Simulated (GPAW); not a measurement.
The system is CuO.

```
Cu O
1.0
     3.17953    0.00000    0.00000
    -1.58977    2.75356    0.00000
     0.00000    0.00000    4.43149
Cu O
2 2
Cartesian
  0.0000 0.0000 0.0000
  0.0000 0.0000 2.2157
  0.0000 1.8357 1.1079
  1.5898 0.9179 3.3236
```

Measurements of this composition are mostly on another form, of space group No. 15.

Base run:

* Program: GPAW 26.7.0
* Functional: PBEsol
* Potentials or basis: PAW data sets generated in the run's folder for this functional
* Cutoff: 800 eV
* Basis: pw
* k mesh: 8 × 8 × 5
* Occupations: fermi-dirac, width 0.05 eV
* Spin: no spin polarisation

Its results: band gap on the k mesh none (metal or under the smearing width); pressure -0.9 GPa.

**Question.** After a change of settings the same cell gave: band gap on the k mesh none (metal or under the smearing width); pressure 13.8 GPa. Which change was it?
A. functional from PBEsol to BLYP
B. functional from PBEsol to AM05
C. functional from PBEsol to PBE; potentials or basis from PAW data sets generated in the run's folder for this functional to GPAW PAW data sets (gpaw-data 1.2.1)
D. functional from PBEsol to LDA; potentials or basis from PAW data sets generated in the run's folder for this functional to the program's PAW data sets (release 1.2.1) made for this functional

**Answer.** A.

BLYP binds less tightly than PBEsol, so the same cell stands under more pressure.

Caveats: with this Cu data set, volumes or pressures lay over 1.5 % or 2 GPa off other programs in two to four cells of ten; the run has no spin polarisation; semilocal functionals often make such compounds metallic where correlation or magnetic order opens a gap, which also shifts bond lengths.

Run times: 9 timed runs behind this (inputs of 4 atoms) needed 47 s to 7.3 min of wall time each (median 59 s), on one thread of Arm Neoverse V2. Of these: BLYP single point, 50 s; LDA single point, 55 s; PBE single point, 56 s; PBEsol single point, 61 s; AM05 single point, 62 s. The times give a sense of scale, and aren't a controlled comparison. The hosts were shared, so the times are rough.
